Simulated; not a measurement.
A relaxation of cell and atoms of BP, 4H polytype with a plane-wave code, at the level PBE. The start is a rough guess from atomic radii.

```yaml
crystal:
  lattice:
    - [3.0969715315, 0.0, 0.0]
    - [-1.5484857657, 2.682056021, 0.0]
    - [0.0, 0.0, 10.1147090217]
  atoms:
    - { symbol: B, position: [0.0, 0.0, 0.0] }
    - { symbol: B, position: [0.3333333333, 0.6666666667, 0.25] }
    - { symbol: B, position: [0.0, 0.0, 0.5] }
    - { symbol: B, position: [0.6666666667, 0.3333333333, 0.75] }
    - { symbol: P, position: [0.0, 0.0, 0.1875] }
    - { symbol: P, position: [0.3333333333, 0.6666666667, 0.4375] }
    - { symbol: P, position: [0.0, 0.0, 0.6875] }
    - { symbol: P, position: [0.6666666667, 0.3333333333, 0.9375] }
kpoints:
  mp_grid: { grid: [12, 12, 2] }
hamiltonian:
  xc: pbe
scf:
  occupations: { method: fermi_dirac, width: 0.02 }
relax:
  f_tol: 0.005
  cell: {}
```

The trajectory has 9 recorded frames, each with positions in Å and forces in eV/Å. The last, and any step after a large change of cell, is solved on a basis re-selected at its cell; pressure is positive in compression.

Step 1: energy 0.0 meV/atom from step 1, largest force component 0.242 eV/Å, pressure +22.60 GPa
```xyz
8
Lattice="3.0970 0.0000 0.0000 -1.5485 2.6821 0.0000 0.0000 0.0000 10.1147" Properties=species:S:1:pos:R:3:forces:R:3 pbc="T T T"
B     0.0000    0.0000    0.0000    0.0000    0.0000    0.1487
B     0.0000    1.7880    2.5287    0.0000    0.0000   -0.2422
B     0.0000    0.0000    5.0574    0.0000    0.0000    0.1487
B     1.5485    0.8940    7.5860    0.0000    0.0000   -0.2422
P     0.0000    0.0000    1.8965    0.0000    0.0000   -0.1398
P     0.0000    1.7880    4.4252    0.0000    0.0000    0.2333
P     0.0000    0.0000    6.9539    0.0000    0.0000   -0.1398
P     1.5485    0.8940    9.4825    0.0000    0.0000    0.2333
```

Step 2: energy -61.5 meV/atom from step 1, largest force component 0.199 eV/Å, pressure +9.97 GPa
```xyz
8
Lattice="3.1447 0.0000 0.0000 -1.5724 2.7234 0.0000 0.0000 0.0000 10.3808" Properties=species:S:1:pos:R:3:forces:R:3 pbc="T T T"
B     0.0000    0.0000    0.0079    0.0000    0.0000   -0.0384
B     0.0000    1.8156    2.5965    0.0000    0.0000   -0.1992
B     0.0000    0.0000    5.1983    0.0000    0.0000   -0.0384
B     1.5724    0.9078    7.7869    0.0000    0.0000   -0.1992
P     0.0000    0.0000    1.9388    0.0000    0.0000    0.0594
P     0.0000    1.8156    4.5399    0.0000    0.0000    0.1783
P     0.0000    0.0000    7.1292    0.0000    0.0000    0.0594
P     1.5724    0.9078    9.7303    0.0000    0.0000    0.1783
```

Step 3: energy -78.9 meV/atom from step 1, largest force component 0.081 eV/Å, pressure +0.78 GPa
```xyz
8
Lattice="3.2108 0.0000 0.0000 -1.6054 2.7806 0.0000 0.0000 0.0000 10.4693" Properties=species:S:1:pos:R:3:forces:R:3 pbc="T T T"
B     0.0000    0.0000    0.0034    0.0000    0.0000    0.0752
B     0.0000    1.8537    2.6086    0.0000    0.0000    0.0168
B     0.0000    0.0000    5.2381    0.0000    0.0000    0.0752
B     1.6054    0.9269    7.8433    0.0000    0.0000    0.0168
P     0.0000    0.0000    1.9613    0.0000    0.0000   -0.0805
P     0.0000    1.8537    4.5873    0.0000    0.0000   -0.0115
P     0.0000    0.0000    7.1959    0.0000    0.0000   -0.0805
P     1.6054    0.9269    9.8219    0.0000    0.0000   -0.0115
```

Q: How does the relaxation go on, and where does it end?

A:
Step 4: energy -79.6 meV/atom from step 1, largest force component 0.086 eV/Å, pressure -0.08 GPa
```xyz
8
Lattice="3.2023 0.0000 0.0000 -1.6012 2.7733 0.0000 0.0000 0.0000 10.5784" Properties=species:S:1:pos:R:3:forces:R:3 pbc="T T T"
B     0.0000    0.0000    0.0072    0.0000    0.0000    0.0602
B     0.0000    1.8489    2.6361    0.0000    0.0000    0.0864
B     0.0000    0.0000    5.2964    0.0000    0.0000    0.0602
B     1.6012    0.9244    7.9253    0.0000    0.0000    0.0864
P     0.0000    0.0000    1.9783    0.0000    0.0000   -0.0613
P     0.0000    1.8489    4.6345    0.0000    0.0000   -0.0853
P     0.0000    0.0000    7.2675    0.0000    0.0000   -0.0613
P     1.6012    0.9244    9.9237    0.0000    0.0000   -0.0853
```

Step 5: energy -79.9 meV/atom from step 1, largest force component 0.029 eV/Å, pressure +0.03 GPa
```xyz
8
Lattice="3.2057 0.0000 0.0000 -1.6028 2.7762 0.0000 0.0000 0.0000 10.5488" Properties=species:S:1:pos:R:3:forces:R:3 pbc="T T T"
B     0.0000    0.0000    0.0070    0.0000    0.0000    0.0281
B     0.0000    1.8508    2.6298    0.0000    0.0000    0.0283
B     0.0000    0.0000    5.2814    0.0000    0.0000    0.0281
B     1.6028    0.9254    7.9041    0.0000    0.0000    0.0283
P     0.0000    0.0000    1.9728    0.0000    0.0000   -0.0294
P     0.0000    1.8508    4.6206    0.0000    0.0000   -0.0271
P     0.0000    0.0000    7.2472    0.0000    0.0000   -0.0294
P     1.6028    0.9254    9.8950    0.0000    0.0000   -0.0271
```

Step 6: energy -79.9 meV/atom from step 1, largest force component 0.000 eV/Å, pressure 0.00 GPa
```xyz
8
Lattice="3.2059 0.0000 0.0000 -1.6030 2.7764 0.0000 0.0000 0.0000 10.5490" Properties=species:S:1:pos:R:3:forces:R:3 pbc="T T T"
B     0.0000    0.0000    0.0077    0.0000    0.0000    0.0002
B     0.0000    1.8510    2.6306    0.0000    0.0000    0.0004
B     0.0000    0.0000    5.2822    0.0000    0.0000    0.0002
B     1.6030    0.9255    7.9051    0.0000    0.0000    0.0004
P     0.0000    0.0000    1.9721    0.0000    0.0000   -0.0004
P     0.0000    1.8510    4.6200    0.0000    0.0000   -0.0003
P     0.0000    0.0000    7.2466    0.0000    0.0000   -0.0004
P     1.6030    0.9255    9.8945    0.0000    0.0000   -0.0003
```

Step 7: energy -81.8 meV/atom from step 1, largest force component 0.001 eV/Å, pressure +0.20 GPa
```xyz
8
Lattice="3.2059 0.0000 0.0000 -1.6030 2.7764 0.0000 0.0000 0.0000 10.5490" Properties=species:S:1:pos:R:3:forces:R:3 pbc="T T T"
B     0.0000    0.0000    0.0077    0.0000    0.0000    0.0001
B     0.0000    1.8510    2.6306    0.0000    0.0000    0.0008
B     0.0000    0.0000    5.2822    0.0000    0.0000    0.0001
B     1.6030    0.9255    7.9051    0.0000    0.0000    0.0008
P     0.0000    0.0000    1.9721    0.0000    0.0000   -0.0003
P     0.0000    1.8510    4.6200    0.0000    0.0000   -0.0006
P     0.0000    0.0000    7.2466    0.0000    0.0000   -0.0003
P     1.6030    0.9255    9.8945    0.0000    0.0000   -0.0006
```

Step 8: energy -81.8 meV/atom from step 1, largest force component 0.000 eV/Å, pressure 0.00 GPa
```xyz
8
Lattice="3.2071 0.0000 0.0000 -1.6036 2.7775 0.0000 0.0000 0.0000 10.5537" Properties=species:S:1:pos:R:3:forces:R:3 pbc="T T T"
B     0.0000    0.0000    0.0077    0.0000    0.0000    0.0001
B     0.0000    1.8516    2.6318    0.0000    0.0000   -0.0004
B     0.0000    0.0000    5.2846    0.0000    0.0000    0.0001
B     1.6036    0.9258    7.9087    0.0000    0.0000   -0.0004
P     0.0000    0.0000    1.9729    0.0000    0.0000   -0.0001
P     0.0000    1.8516    4.6220    0.0000    0.0000    0.0003
P     0.0000    0.0000    7.2498    0.0000    0.0000   -0.0001
P     1.6036    0.9258    9.8989    0.0000    0.0000    0.0003
```

Step 9: energy -81.8 meV/atom from step 1, largest force component 0.000 eV/Å, pressure 0.00 GPa
```xyz
8
Lattice="3.2071 0.0000 0.0000 -1.6036 2.7775 0.0000 0.0000 0.0000 10.5537" Properties=species:S:1:pos:R:3:forces:R:3 pbc="T T T"
B     0.0000    0.0000    0.0077    0.0000    0.0000    0.0001
B     0.0000    1.8516    2.6318    0.0000    0.0000   -0.0004
B     0.0000    0.0000    5.2846    0.0000    0.0000    0.0001
B     1.6036    0.9258    7.9087    0.0000    0.0000   -0.0004
P     0.0000    0.0000    1.9729    0.0000    0.0000   -0.0001
P     0.0000    1.8516    4.6220    0.0000    0.0000    0.0003
P     0.0000    0.0000    7.2498    0.0000    0.0000   -0.0001
P     1.6036    0.9258    9.8989    0.0000    0.0000    0.0003
```

The walk took 7 steps and changed the volume by +11.9 %. The last SCF, on a fresh basis, lies 81.8 meV an atom below the first. Final cell: it is hexagonal, P6_3mc (No. 186); a = 3.207 Å, c = 10.554 Å in the conventional setting, 11.75 Å³ an atom. B has 4 P at 1.97 Å; B has 4 P at 1.97–1.99 Å; P has 4 B at 1.97 Å; P has 4 B at 1.97–1.99 Å.

Command: `dft run input.yaml --threads 2 --pin off --max-ram 20275MiB --backend cpu --events-out ev --progress --plain --runs-dir out`. Wall time 18 s on 2 threads of AMD EPYC 7R13 Processor (Zen 3), on a shared host, load about 3.6 per core; peak host memory 0.4 GiB.

No spin polarisation. The prototype was imposed, so other structures may be more stable.
